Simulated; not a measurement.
Input

```yaml
crystal:
  lattice:
    - [4.9008408999, 0.0, 0.0]
    - [0.0, 4.9008408999, 0.0]
    - [0.0, 0.0, 4.9008408999]
  atoms:
    - { symbol: Pd, position: [0.0, 0.0, 0.0] }
    - { symbol: Pd, position: [0.5, 0.5, 0.5] }
    - { symbol: Pd, position: [0.25, 0.0, 0.5] }
    - { symbol: Pd, position: [0.75, 0.0, 0.5] }
    - { symbol: Pd, position: [0.5, 0.25, 0.0] }
    - { symbol: Pd, position: [0.5, 0.75, 0.0] }
    - { symbol: Pd, position: [0.0, 0.5, 0.25] }
    - { symbol: Pd, position: [0.0, 0.5, 0.75] }
hamiltonian:
  xc: pbesol
  pseudopotentials:
    kind: paw
    paw:
      Pd: "pseudopotentials/Pd.paw"
basis:
  ecutwfc: 420
  fft_grid_basis: typed
kpoints:
  mp_grid: { grid: [5, 5, 5], shift: [0, 0, 0] }
magnetization:
  spin_polarized: false
scf:
  occupations: { method: fermi_dirac, width: 0.1 }
relax:
  max_steps: 60
  f_tol: 0.01
  cell: {}
```

Terminal output

```
Warning: the record states the generating functional pbe (its physics header spells it `PBE`), which answers neither for hamiltonian.xc's functional nor for the pbesol family's — results may be inconsistent (PPs are generated against a specific XC)
Engine: dft, aarch64-unknown-linux-gnu
Pseudopotentials: kind: paw
Pseudopotential: Pd, paw, valence charge 18, recommended cutoff 420 eV (normal) 
Functional definition: PBEsol
  exchange = pbesol_x
  correlation = pbesol_c
Crystal: 8 atoms, lattice volume = 117.710 Å³
Basis set: ecut = 420 eV, 2325 PW (Γ), exchange–correlation on 72×72×72 points (8 copies of the dense FFT grid, shifted against one another)
Bands: 87, of which v1, the nominal top of the filled ones, is band 72 counted from 1 (71 counted from 0)
Symmetry: 48 space group operations
Space group: Pm-3n (ITA 223), of the structure as read, at distance tolerance 4.9e-5 Å
k-points: 10 of 125
Non-local potential: Pd, projectors of the file, l = 0: 2, l = 1: 2, l = 2: 2, l = 3: 1
PAW form: soft (Blöchl's): semilocal exchange-correlation on the pseudo side does not see the compensation charge
PAW frozen core: Pd, regenerated for the run's functional, and the local potential with it (the file was generated under x = pbe(κ = 0.804, μ = 0.2195149727645171), c = pbe(β = 0.06672455060314922))
PAW one-centre angular grid: Pd, 590 points (default); XC on 64 Gauss nodes
Initial density: superposition of atomic densities (neutral atoms: chi_scale 0, normalization atom), corrected by the library's trained network
Initial wavefunctions: pseudopotential atomic-orbital guess
Functional: x = pbesol(κ = 0.804, μ = 0.12345679012345678), c = pbesol(β = 0.046)
SCF iter   1: F=—  HF=-55252.218529 eV  |F-HF|=—  |Δ(HF+E_count)|=         —  Δρ=1.18e-2  dr2=7.96e-2  ethr=1.77e-3  ⟨swp⟩=5.2  Hψ=3118  notcnv=0  defer=24
SCF iter   2: F=—  HF=-55252.200612 eV  |F-HF|=—  |Δ(HF+E_count)|=   1.79e-2  Δρ=5.18e-3  dr2=1.36e-2  ethr=5.53e-5  ⟨swp⟩=2.0  Hψ=1499  notcnv=0  defer=28
SCF iter   3: F=—  HF=-55252.196907 eV  |F-HF|=—  |Δ(HF+E_count)|=   3.71e-3  Δρ=7.13e-4  dr2=2.33e-4  ethr=9.44e-6  ⟨swp⟩=2.0  Hψ=1147  notcnv=0  defer=28
SCF iter   4: F=—  HF=-55252.196885 eV  |F-HF|=—  |Δ(HF+E_count)|=   2.19e-5  Δρ=1.19e-4  dr2=8.30e-6  ethr=1.62e-7  ⟨swp⟩=2.5  Hψ=1338  notcnv=0  defer=28
SCF iter   5: F=—  HF=-55252.196932 eV  |F-HF|=—  |Δ(HF+E_count)|=   4.65e-5  Δρ=2.07e-5  dr2=3.36e-7  ethr=5.76e-9  ⟨swp⟩=1.5  Hψ=872  notcnv=0  defer=28
SCF iter   6: F=-55252.196932 eV  HF=-55252.196932 eV  |F-HF|=3.61e-8  |Δ(HF+E_count)|=   1.53e-8  Δρ=6.46e-6  dr2=4.87e-8  ethr=6.94e-11  ⟨swp⟩=4.0  Hψ=2680  notcnv=0
SCF 1 converged in 6 iterations: F = -55252.196932 eV  dr2 = 4.87e-8
relax step   1: F+E_penalty+E_count = -55252.19693164 eV  Δ(F+E_penalty+E_count) = +0.000e0 eV  max|allowed force component| = 1.966e-17 eV/Å  Δτ_max = 0.0000 Å  P = +3.646 GPa  Ω = 117.710 Å³  (6 SCF iters, dr2 threshold 1.00e-7 eV, accepted)
Crystal: 8 atoms, lattice volume = 121.594 Å³
...
iter 7 did not close the SCF: its close was put off for the readings that it lacked (scf_convergence_deferred on its scf_iter line)
SCF iter   7: F=-55252.221147 eV  HF=-55252.221147 eV  |F-HF|=7.28e-12  |Δ(HF+E_count)|=    0.00e0  Δρ=2.09e-9  dr2=2.89e-15  ethr=1.00e-12  ⟨swp⟩=1.0  Hψ=870  notcnv=0
SCF iter   8: F=-55252.221147 eV  HF=-55252.221147 eV  |F-HF|=0.00e0  |Δ(HF+E_count)|=    0.00e0  Δρ=7.19e-10  dr2=6.89e-16  ethr=1.00e-12  ⟨swp⟩=1.0  Hψ=1780  notcnv=0
SCF 5 converged in 8 iterations: F = -55252.221147 eV  dr2 = 6.89e-16
relax step   5: F+E_penalty+E_count = -55252.22114722 eV  Δ(F+E_penalty+E_count) = -6.335e-4 eV  max|allowed force component| = 4.799e-17 eV/Å  Δτ_max = 0.0000 Å  P = -0.007 GPa  Ω = 119.885 Å³  stress off target by 7.44e-3 GPa  SCF on the basis re-selected at this cell (its energy is not comparable with the rows above)  (8 SCF iters)
basis re-selected at this cell: Δ(F+E_penalty+E_count) = -6.335e-4 eV, ΔP = -0.008 GPa vs the last step (what re-selecting the basis moved, of the pressure what is left beyond the Pulay correction that the steps carried, after the strain that the cell walked since its last selection, with what the two solves' SCF thresholds leave and, on support functions, any second-order correction that the steps lacked; it is no measure of the basis error at this ecutwfc). This SCF's stress stands 7.44e-3 GPa from its target on what of the cell is left free (relax.cell.stress_tol is 5.00e-2 GPa) and its largest allowed force component is 4.80e-17 eV/Å (relax.f_tol is 1.00e-2 eV/Å): within both
SCF converged after 8 iterations
Free energy (F): -55252.221147 eV
Harris-Foulkes:  -55252.221147 eV  (|F-HF|=0.00e0)
Internal energy: -55251.787826 eV  (E = F + TS)
E sigma→0 (E₀):  -55252.004486 eV
Entropy (-TS):   -0.433322 eV (-54.165 meV/atom)
Fermi energy:    19.269959 eV
--- Per-component energies (eV) ---
  E_band       = -1162.260689
  E_kinetic    = 4109.195073
  E_local      = -14271.497086  (includes V_loc(G=0)·N_el)
  E_nonlocal   = 1756.701472
  E_hartree    = 5785.076476
  E_xc         = -1340.476423
  E_vxc        = -1688.062137  (∫ρ·V_xc dr)
  E_paw        = -29480.106706  (= ΣΔE_a)
  E_vpaw       = -2638.752668  (= ΣTr[D̂ρ^β])
  E_aug_tail   = 0.001707  (compensation charges beyond the density's cutoff)
  E_ewald      = -21813.102532
  E_core_change = 2.420193  (= ΣΔE_core)
  E_smearing   = -0.433322  (= −TS)
  E_closure    = 0.000000  (closes the sum)
  Σ components = -55252.221147   (vs F -55252.221147, Δ=0.00e0)
--- Forces (eV/Å), atoms counted from 1 ---
  atom   1  Pd     0.00000000     0.00000000     0.00000000
  atom   2  Pd    -0.00000000     0.00000000     0.00000000
  atom   3  Pd     0.00000000    -0.00000000     0.00000000
  atom   4  Pd    -0.00000000     0.00000000    -0.00000000
  atom   5  Pd     0.00000000     0.00000000     0.00000000
  atom   6  Pd    -0.00000000    -0.00000000    -0.00000000
  atom   7  Pd    -0.00000000    -0.00000000    -0.00000000
  atom   8  Pd     0.00000000     0.00000000     0.00000000
  max |Σ_I F_I| component: 2.72e-17 eV/Å
--- Stress (GPa, compression-positive) ---
       -0.007444       0.000000      -0.000000
        0.000000      -0.007444      -0.000000
       -0.000000      -0.000000      -0.007444
  P = ⅓ Tr σ = -0.0074 GPa (-0.074 kbar)
--- Relaxed structure (4 steps of the walk, 4 accepted, 1 SCFs on fresh bases) ---
  F+E_penalty+E_count = -55252.22114722 eV   max|allowed force component| = 4.799e-17 eV/Å   (the final SCF, on the basis selected at the relaxed cell)
  cell:  # Å, volume = 119.8854 Å³
    - [4.930853004763749, -1.4294011305999018e-34, 5.155874955286662e-34]
    - [-1.4745401136714772e-34, 4.930853004763749, 1.6049416203226965e-35]
    - [5.155874955286662e-34, 1.6049416203226965e-35, 4.930853004763749]
  atoms:
    - { symbol: Pd, position: [-1.4089120536173714e-35, 1.5568230341639689e-35, 1.2792301020246249e-36] }
    - { symbol: Pd, position: [0.5, 0.5, 0.5] }
    - { symbol: Pd, position: [0.25, -2.3934395208880733e-35, 0.5] }
    - { symbol: Pd, position: [0.7499999999999999, -2.311568794358497e-35, 0.5] }
    - { symbol: Pd, position: [0.5, 0.25, -3.5818442856689654e-37] }
    - { symbol: Pd, position: [0.5, 0.7499999999999999, -3.5818442856689654e-37] }
    - { symbol: Pd, position: [3.845685494211523e-36, 0.5, 0.25] }
    - { symbol: Pd, position: [4.66439275950729e-36, 0.5, 0.7499999999999999] }
```

Launched by

```sh
dft run input.yaml --threads 4 --pin off --max-ram 8192MiB --backend cpu --events-out ev --progress --plain --runs-dir out
```

On 4 threads of Arm Neoverse V1 (shared host) this took about 7.7 s of wall time and 29 s of CPU time, with 0.54 GiB at the peak.
